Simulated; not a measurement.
The elements of this relaxed trial crystal are hidden behind letters.

```
lattice vectors (Å)
  -2.9864    2.9864    5.9721
   2.9864   -2.9864    5.9721
   2.9864    2.9864   -5.9721
fractional positions
X 0.0000 0.0000 0.0000
Z 0.5000 0.5000 0.0000
Z 0.7500 0.2500 0.5000
Z 0.2500 0.7500 0.5000
Q 0.7541 0.7541 0.0000
Q 0.2459 0.2459 0.0000
Q 0.5000 0.0000 0.5000
Q 0.0000 0.5000 0.5000
```

Method: DFT PBE, scalar-relativistic, plane waves, PAW. The final run on the 8-atom cell used 420 eV, a Γ-centred 10×10×10 mesh, 0.10 eV smearing and no spin polarisation.

```
Space group                                 : I4/mmm (No. 139)
Conventional cell                           : a = 5.973 Å, c = 11.944 Å
Volume per atom                             : 26.63 Å³
Density                                     : 6.77 g/cm³
Formation energy                            : −0.51 eV/atom
Gap on the 10×10×10 mesh of the 8-atom cell : 0.02 eV by band count, less than the smearing, so the run treats it as a metal
```

Energies are uncorrected and count from the elements' standard states at the same level.

Problem. X is a p-block element of period 5, Z is a p-block element of period 6 and Q is a p-block element of period 3. Which elements are they?

Solution. X = Sn, Z = Pb, Q = S, so the formula is SnPb3S4. Density times volume gives a mean mass of 6.77 × 26.63/1.6605 = 108.6 u per atom, and this set has 108.6 u. Sn is surrounded by 6 S at 2.94–2.99 Å; Pb on a site of symmetry 4/mmm is surrounded by 6 S at 2.99–3.04 Å; around S on a site of symmetry 4mm lie 1 Sn at 2.94 Å and 5 Pb at 2.99–3.04 Å; 2 more sites not described. Other sets within the hints have nearly the same mass, so mass alone doesn't settle it; this one was computed.

Spin–orbit coupling, which can matter for Pb, is left out. A later test with randomly moved atoms ended 5 meV/atom lower, in Cm at a loose tolerance, which is no clear verdict on its stability.

Wall-clock times with 8 atoms in the input, where recorded: PBE single point, 2.5 s; PBE cell relaxation (2 runs), 34 to 45 s each. They ran on one thread of AMD EPYC 9R45 (Zen 5). Launch command: `dft run input.yaml --threads 1 --pin off --max-ram 2560MiB --backend cpu --events-out ev --progress --plain --runs-dir out`. Each time covers all that its run computed. The hosts were shared, and the program was a development build.
